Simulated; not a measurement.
The system is TiTe.

```
CELL_PARAMETERS angstrom
3.63109 0.00000 0.00000
0.00000 3.63109 0.00000
0.00000 0.00000 3.63109
ATOMIC_POSITIONS crystal
Ti 0.00000 0.00000 0.00000
Te 0.50000 0.50000 0.50000
```

The cell comes from a database or a generator and needn't be the stable form of this composition.

Base run:

| Property | Result |
| --- | --- |
| Program | unnamed code |
| Functional | LDA |
| Potentials or basis | built-in PAW |
| Cutoff | 420 eV |
| Density cutoff | 1680 eV |
| k mesh | 7 × 7 × 7 |
| Occupations | fermi-dirac, width 0.05 eV |
| Spin | no spin polarisation |
| Hubbard terms | Ti d U = 5 eV |

Its results: band gap on the k mesh none (metal or under the smearing width); pressure -10.3 GPa.

Problem. After a change of settings the same cell gave: band gap on the k mesh none (metal or under the smearing width); pressure -11.8 GPa. Which change was it?
A. hubbard terms from Ti d U = 5 eV to Ti d U = 4 eV
B. hubbard terms from Ti d U = 5 eV to none; hubbard projectors from ortho-atomic (the default) to none
C. functional from LDA to PBEsol; hubbard terms from Ti d U = 5 eV to none; hubbard projectors from ortho-atomic (the default) to none
D. hubbard terms from Ti d U = 5 eV to Ti d U = 1 eV

Solution. A.

Caveats: U without spin polarisation on a metal has little footing; the PAW data sets come from PBE, with cores solved anew for the run's functional, which leaves a small shift of forces and pressure; the U is typed as a test and isn't derived for this compound.

Not every run made on this cell is shown here.

Wall-clock times with 2 atoms in the input: PBE single point, 0.89 s on one thread; LDA band structure, 2.3 s on 2 threads; PBEsol band structure, 2.4 s on 2 threads; LDA+U band structure (7 runs), 2.4 to 3.1 s each on 2 threads. They ran on Arm Neoverse V1 or Intel Xeon at 2.3 GHz. This isn't a like-for-like benchmark. The hosts were shared, so the times are rough. The program was a development build.
